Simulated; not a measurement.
Two states of Gd₂SO₂

```
Gd O S
1.0
     3.82089    0.00792   -0.00379
    -1.90359    3.35922    0.02533
    -0.00655    0.04681    6.67026
Gd O S
2 2 1
Cartesian
  0.0309 2.2193 1.9340
  1.9010 1.1154 4.7745
  0.0382 2.2860 4.2625
  1.8946 1.1012 2.3845
  -1.8565 3.4039 6.6634
```

Single point with HSE06. Cutoff 420 eV, PAW datasets, 5×5×3 Γ-centred k mesh, fermi-dirac filling (width 0.1467 eV).

State A: Gd1 up, Gd2 down (collinear spin). State B: Gd1 up, Gd2 up (collinear spin).

Problem. Which state is lower, and how do they differ?

Solution. State A is lower by 1.2 meV an atom at zero smearing.

```
state  free energy (meV/atom)  largest moment in a small sphere (μB)  net moment (μB/cell)  gap on mesh (eV)  pressure (GPa)  largest force (eV/Å)
    A                     0.0                                   6.86                  0.00              3.72             0.9                  1.17
    B                     1.2                                   6.86                 14.00              3.48             0.9                  1.17
```

Origin: a strained cell with displaced atoms, so it need not be a known compound. Caveats: an odd or shifted mesh can miss the band edges, so this level's true gap may be smaller; the exchange threshold is loose for a stress; the SCF threshold is loose for a stress.

Timing: two timed runs behind this (inputs of 5 atoms) took 3.1 min of wall time each, on 2 threads (processor not recorded). The program was a development build.
